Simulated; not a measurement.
## Structure relaxation of Bi3Cl

The calculation used DFT PBE, scalar-relativistic, plane waves, PAW. Cutoff 420 eV, Γ-centred k mesh, Gaussian smearing, no spin polarisation in the final step.

Bi3Cl was placed on the anti-ReO3 structure type (Pm-3m, No. 221), with Cl in place of Re, Bi in place of O, at a guessed volume.

```
CELL_PARAMETERS angstrom
5.30492 0.00000 0.00000
0.00000 5.30492 0.00000
0.00000 0.00000 5.30492
ATOMIC_POSITIONS crystal
Bi 0.50000 0.00000 0.00000
Bi 0.00000 0.50000 0.00000
Bi 0.00000 0.00000 0.50000
Cl 0.00000 0.00000 0.00000
```

Cell and atoms relax at zero pressure; the relaxation can't lower the symmetry of the start. After a coarse first stage the cell is made exact in the group found at 0.06 Å.

Energies over the elements count from the elements' standard structures at the same level (Cl₂ as a molecule), with no empirical corrections.

(1) Describe the relaxed structure.

(2) What are its volume, energy, density and gap?

Results:

(1) It keeps Pm-3m (No. 221). The result has the ReO3 structure. Conventional cell: a = 5.618 Å. Bi is coordinated by 2 Cl at 2.81 Å; Cl is coordinated by 6 Bi at 2.81 Å.

Space group Pm-3m (No. 221). a = 5.618 Å, b = 5.618 Å, c = 5.618 Å, α = 90.00°, β = 90.00°, γ = 90.00°
```json
{"atom": "Bi", "site": "3d", "symmetry": "4/mm.m", "x": "0.5000", "y": "0.0000", "z": "0.0000"}
{"atom": "Cl", "site": "1a", "symmetry": "m-3m", "x": "0.0000", "y": "0.0000", "z": "0.0000"}
```

(2) The volume per atom is 44.33 Å³. The density is 6.20 g/cm³ and the energy over the elements is 0.78 eV/atom. The gap on the 8×8×8 mesh is 0 eV (a metal).

The final run used a 8×8×8 mesh on its 4-atom cell and 0.10 eV smearing. The k mesh leaves about 4 meV/atom of noise in metals. Spin–orbit coupling is left out. A structure relaxed within its symmetry needn't be a true minimum.

Cost: 3 runs of about 1.4 core-minutes in all, on Arm Neoverse N1 (shared hosts).